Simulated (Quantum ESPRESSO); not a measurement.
# SiO (P1) in Quantum ESPRESSO: convergence with wavefunction cutoff

Aim: find how far wavefunction cutoff must go before the results for SiO settle, at PBE. This setting moves, with any that are tied to it; all else stays.

Everything below comes from runs of Quantum ESPRESSO 7.5. Logs are shortened: lines on timing, memory, paths and dates and some standing lists are left out, and cuts for length are marked.

### Step 1. The cell of the first run

The typed cell holds 2 atoms: a = 3.442 Å, b = 3.442 Å, c = 3.442 Å, α = 60.00°, β = 60.00°, γ = 60.00°.

The cell was built by a generator and needn't be a form met in nature.

The cell isn't the ideal one: atoms moved at random, drawn with an rms of 0.1 Å.

### Step 2. With wavefunction cutoff 22 Ry

File pw.in:

```
&CONTROL
  calculation = 'scf'
  prefix = 'pwscf'
  outdir = './tmp'
  pseudo_dir = './pseudo'
  tprnfor = .true.
  tstress = .true.
  disk_io = 'nowf'
/
&SYSTEM
  ibrav = 0
  nat = 2
  ntyp = 2
  ecutwfc = 22
  ecutrho = 440
  nbnd = 10
  occupations = 'smearing'
  smearing = 'gaussian'
  degauss = 0.00999582
/
&ELECTRONS
  conv_thr = 4d-10
  electron_maxstep = 120
  mixing_beta = 0.5
/
ATOMIC_SPECIES
Si    28.0850 Si.pbe-n-rrkjus_psl.1.0.0.UPF
O     15.9990 O.pbe-n-kjpaw_psl.0.1.UPF
CELL_PARAMETERS angstrom
   0.0000000000    2.4336400000    2.4336400000
   2.4336400000    0.0000000000    2.4336400000
   2.4336400000    2.4336400000    0.0000000000
ATOMIC_POSITIONS crystal
Si     0.7561490000    0.7197760000    0.7579250000
O      0.0044500000    0.0053610000   -0.0050740000
K_POINTS automatic
9 9 9 0 0 0
```

Potentials or basis: SSSP 1.3 efficiency PBE.

On the command line:

```bash
$ OMP_NUM_THREADS=1 pw.x -in pw.in > pw.out
```

pw.out:

```text
This program is part of the open-source Quantum ESPRESSO suite
     for quantum simulation of materials; please cite
         "P. Giannozzi et al., J. Phys.:Condens. Matter 21 395502 (2009);
         "P. Giannozzi et al., J. Phys.:Condens. Matter 29 465901 (2017);
         "P. Giannozzi et al., J. Chem. Phys. 152 154105 (2020);
     in publications or presentations arising from this work. More details at

     file O.pbe-n-kjpaw_psl.0.1.UPF: wavefunction(s)  2P renormalized

     G-vector sticks info
     --------------------
     sticks:   dense  smooth     PW     G-vecs:    dense   smooth      PW
     Sum        1285     253     85                30395     2733     537

     Using Slab Decomposition

     bravais-lattice index     =            0
     lattice parameter (alat)  =       6.5038  a.u.
     unit-cell volume          =     194.5340 (a.u.)^3
     number of atoms/cell      =            2
     number of atomic types    =            2
     number of electrons       =        10.00
     number of Kohn-Sham states=           10
     kinetic-energy cutoff     =      22.0000  Ry
     charge density cutoff     =     440.0000  Ry
     scf convergence threshold =      4.0E-10
     mixing beta               =       0.5000
     number of iterations used =            8  plain     mixing
     Exchange-correlation= SLA  PW   PBX  PBC
                           (   1   4   3   4   0   0   0)

     celldm(1)=   6.503845  celldm(2)=   0.000000  celldm(3)=   0.000000
     celldm(4)=   0.000000  celldm(5)=   0.000000  celldm(6)=   0.000000

     crystal axes: (cart. coord. in units of alat)
               a(1) = (   0.000000   0.707107   0.707107 )
               a(2) = (   0.707107   0.000000   0.707107 )
               a(3) = (   0.707107   0.707107   0.000000 )

     reciprocal axes: (cart. coord. in units 2 pi/alat)
               b(1) = ( -0.707107  0.707107  0.707107 )
               b(2) = (  0.707107 -0.707107  0.707107 )
               b(3) = (  0.707107  0.707107 -0.707107 )

     PseudoPot. # 1 for Si read from file:
     Si.pbe-n-rrkjus_psl.1.0.0.UPF
     Pseudo is Ultrasoft + core correction, Zval =  4.0
     Generated using "atomic" code by A. Dal Corso  v.5.1
     Using radial grid of 1141 points,  6 beta functions with:
                l(1) =   0
                l(2) =   0
                l(3) =   1
                l(4) =   1
                l(5) =   2
                l(6) =   2
     Q(r) pseudized with 0 coefficients

     PseudoPot. # 2 for O  read from file:
     O.pbe-n-kjpaw_psl.0.1.UPF
     Pseudo is Projector augmented-wave + core cor, Zval =  6.0
     Generated using "atomic" code by A. Dal Corso  v.5.0.99 svn rev. 10869
     Shape of augmentation charge: BESSEL
     Using radial grid of 1095 points,  4 beta functions with:
                l(1) =   0
                l(2) =   0
                l(3) =   1
                l(4) =   1
     Q(r) pseudized with 0 coefficients

     atomic species   valence    mass     pseudopotential
     Si                4.00    28.08500     Si( 1.00)
     O                 6.00    15.99900     O ( 1.00)

     No symmetry found

   Cartesian axes

     site n.     atom                  positions (alat units)
         1        Si     tau(   1) = (   1.0448924   1.0706120   1.0436366  )
         2        O      tau(   2) = (   0.0002029  -0.0004412   0.0069374  )

     number of k points=   365  Gaussian smearing, width (Ry)=  0.0100

     Number of k-points >= 100: set verbosity='high' to print them.

     Dense  grid:    30395 G-vectors     FFT dimensions: (  45,  45,  45)

     Smooth grid:     2733 G-vectors     FFT dimensions: (  20,  20,  20)

     Initial potential from superposition of free atoms

     starting charge       9.9994, renormalised to      10.0000
     Starting wfcs are    8 randomized atomic wfcs +    2 random wfcs

     Self-consistent Calculation

     iteration #  1     ecut=    22.00 Ry     beta= 0.50
     Davidson diagonalization with overlap
     ethr =  1.00E-02,  avg # of iterations =  5.4

     total energy              =     -52.56598900 Ry
     estimated scf accuracy    <       0.11948833 Ry

     iteration #  2     ecut=    22.00 Ry     beta= 0.50
     Davidson diagonalization with overlap
     ethr =  1.19E-03,  avg # of iterations =  1.9
[... 39 lines left out ...]
     total energy              =     -52.59402354 Ry
     estimated scf accuracy    <       0.00000001 Ry

     iteration #  8     ecut=    22.00 Ry     beta= 0.50
     Davidson diagonalization with overlap
     ethr =  1.18E-10,  avg # of iterations =  1.9

     End of self-consistent calculation

     Number of k-points >= 100: set verbosity='high' to print the bands.

     the Fermi energy is     7.5345 ev

!    total energy              =     -52.59402355 Ry
     estimated scf accuracy    <          2.1E-10 Ry
     smearing contrib. (-TS)   =      -0.00038103 Ry
     internal energy E=F+TS    =     -52.59364252 Ry

     The total energy is F=E-TS. E is the sum of the following terms:
     one-electron contribution =     -10.73581553 Ry
     hartree contribution      =      11.06657246 Ry
     xc contribution           =     -13.27000075 Ry
     ewald contribution        =     -30.08278413 Ry
     one-center paw contrib.   =      -9.57161457 Ry

     convergence has been achieved in   8 iterations

     Forces acting on atoms (cartesian axes, Ry/au):

     atom    1 type  1   force =    -0.00285163    0.00284699   -0.00332065
     atom    2 type  2   force =     0.00285163   -0.00284699    0.00332065

     Total force =     0.007384     Total SCF correction =     0.000004

     Computing stress (Cartesian axis) and pressure

          total   stress  (Ry/bohr**3)                   (kbar)     P=     -922.11
  -0.00627271  -0.00001357   0.00000041         -922.75       -2.00        0.06
  -0.00001357  -0.00628485  -0.00000542           -2.00     -924.53       -0.80
   0.00000041  -0.00000542  -0.00624760            0.06       -0.80     -919.05

=------------------------------------------------------------------------------=
   JOB DONE.
=------------------------------------------------------------------------------=
```

It took 16 s on 1 thread of Arm Neoverse V1, shared host; peak memory 0.16 GiB.

What came out:

```
Free energy            : -715.5781 eV
Pressure               : -92.2 GPa
Largest force          : 0.134 eV/Å
Band gap on the k mesh : none (metal or under the smearing width)
```

### Step 3. With wavefunction cutoff 28 Ry

Changes to pw.in since step 2:

```diff
@@ -13,3 +13,3 @@
   ntyp = 2
-  ecutwfc = 22
+  ecutwfc = 28
   ecutrho = 440
```

Potentials or basis: SSSP 1.3 efficiency PBE.

On the command line:

```bash
$ OMP_NUM_THREADS=1 pw.x -in pw.in > pw.out
```

Run time: 35 s. Hardware: 1 thread of Arm Neoverse V1, shared host; peak memory 0.17 GiB.

Results:

```yaml
Free_energy: -719.6002 eV
Pressure: -34.6 GPa
Largest_force: 0.229 eV/Å
Band_gap_on_the_k_mesh: none (metal or under the smearing width)
```

### Step 4. With wavefunction cutoff 33 Ry

Changes to pw.in since step 3:

```diff
@@ -13,3 +13,3 @@
   ntyp = 2
-  ecutwfc = 28
+  ecutwfc = 33
   ecutrho = 440
```

On the command line:

```bash
$ OMP_NUM_THREADS=1 pw.x -in pw.in > pw.out
```

It took 43 s on 1 thread of Arm Neoverse V1, shared host; peak memory 0.18 GiB.

What came out:

* Free energy: -720.5732 eV
* Pressure: -12.6 GPa
* Largest force: 0.265 eV/Å
* Band gap on the k mesh: none (metal or under the smearing width)

### Step 5. With wavefunction cutoff 38 Ry

Changes to pw.in since step 4:

```diff
@@ -13,3 +13,3 @@
   ntyp = 2
-  ecutwfc = 33
+  ecutwfc = 38
   ecutrho = 440
```

On the command line:

```bash
$ OMP_NUM_THREADS=1 pw.x -in pw.in > pw.out
```

It took 42 s on 1 thread of Arm Neoverse V1, shared host; peak memory 0.18 GiB.

Results:

```yaml
Free_energy: -720.8624 eV
Pressure: -3.5 GPa
Largest_force: 0.268 eV/Å
Band_gap_on_the_k_mesh: none (metal or under the smearing width)
```

### Step 6. With wavefunction cutoff 44 Ry

Changes to pw.in since step 5:

```diff
@@ -13,3 +13,3 @@
   ntyp = 2
-  ecutwfc = 38
+  ecutwfc = 44
   ecutrho = 440
```

Potentials or basis: SSSP 1.3 efficiency PBE.

On the command line:

```bash
$ OMP_NUM_THREADS=1 pw.x -in pw.in > pw.out
```

Run time: 70 s. Hardware: 1 thread of Arm Neoverse V1, shared host; peak memory 0.19 GiB.

Results (log left out):

| Property | Result |
| --- | --- |
| Free energy | -720.9307 eV |
| Pressure | -0.3 GPa |
| Largest force | 0.268 eV/Å |
| Band gap on the k mesh | none (metal or under the smearing width) |

### Step 7. With wavefunction cutoff 50 Ry

Changes to pw.in since step 6:

```diff
@@ -13,3 +13,3 @@
   ntyp = 2
-  ecutwfc = 44
+  ecutwfc = 50
   ecutrho = 440
```

On the command line:

```bash
$ OMP_NUM_THREADS=1 pw.x -in pw.in > pw.out
```

It took 77 s on 1 thread of Arm Neoverse V1, shared host; peak memory 0.21 GiB.

The run converged. Its results:

```
Free energy            : -720.9364 eV
Pressure               : 0.2 GPa
Largest force          : 0.267 eV/Å
Band gap on the k mesh : none (metal or under the smearing width)
```

### Step 8. With wavefunction cutoff 55 Ry

Changes to pw.in since step 7:

```diff
@@ -13,3 +13,3 @@
   ntyp = 2
-  ecutwfc = 50
+  ecutwfc = 55
   ecutrho = 440
```

On the command line:

```bash
$ OMP_NUM_THREADS=1 pw.x -in pw.in > pw.out
```

It took 69 s on 1 thread of Arm Neoverse V1, shared host; peak memory 0.22 GiB.

Results (log left out):

- Free energy: -720.9379 eV
- Pressure: 0.1 GPa
- Largest force: 0.267 eV/Å
- Band gap on the k mesh: none (metal or under the smearing width)

### Step 9. With wavefunction cutoff 66 Ry

Changes to pw.in since step 8:

```diff
@@ -13,4 +13,4 @@
   ntyp = 2
-  ecutwfc = 55
-  ecutrho = 440
+  ecutwfc = 66
+  ecutrho = 528
   nbnd = 10
```

Potentials or basis: SSSP 1.3 efficiency PBE.

On the command line:

```bash
$ OMP_NUM_THREADS=1 pw.x -in pw.in > pw.out
```

Wall time 2.2 min (1 thread of Arm Neoverse V1, shared host); peak memory 0.28 GiB.

Results (log left out):

```
Free energy            : -720.9473 eV
Pressure               : 0.0 GPa
Largest force          : 0.267 eV/Å
Band gap on the k mesh : none (metal or under the smearing width)
```

### Step 10. With wavefunction cutoff 82 Ry

Changes to pw.in since step 9:

```diff
@@ -13,4 +13,4 @@
   ntyp = 2
-  ecutwfc = 66
-  ecutrho = 528
+  ecutwfc = 82
+  ecutrho = 656
   nbnd = 10
```

On the command line:

```bash
$ OMP_NUM_THREADS=1 pw.x -in pw.in > pw.out
```

Run time: 2.8 min. Hardware: 1 thread of Arm Neoverse V1, shared host; peak memory 0.37 GiB.

Results (log left out):

```
Free energy            : -720.9543 eV
Pressure               : 0.1 GPa
Largest force          : 0.267 eV/Å
Band gap on the k mesh : none (metal or under the smearing width)
```

### Step 11. The series at a glance

```
wavefunction cutoff  energy less the tightest run, at zero smearing (meV/atom)  pressure (GPa)  largest force (eV/Å)  SCF cycles  CPU time (s)  peak memory (GiB)
              22 Ry                                                    2687.83          -92.21                 0.134           8            16               0.16
              28 Ry                                                     677.04          -34.55                 0.229           9            35               0.17
              33 Ry                                                     190.55          -12.61                 0.265          11            43               0.18
              38 Ry                                                      45.98           -3.53                 0.268          10            42               0.18
              44 Ry                                                      11.83           -0.32                 0.268          11            70               0.19
              50 Ry                                                       8.96            0.16                 0.267          11            77               0.21
              55 Ry                                                       8.21            0.07                 0.267          11            69               0.22
              66 Ry                                                       3.53           -0.03                 0.267          11           130               0.28
              82 Ry                                                       0.00            0.14                 0.267          11           170               0.37
```

Against the tightest run, the largest force stays within 0.005 eV/Å from 33 Ry on. Not settled before the last step: the energy (to 1 meV/atom), the pressure (to 0.1 GPa). The tightest run that finished is the yardstick and may itself not be fully converged.
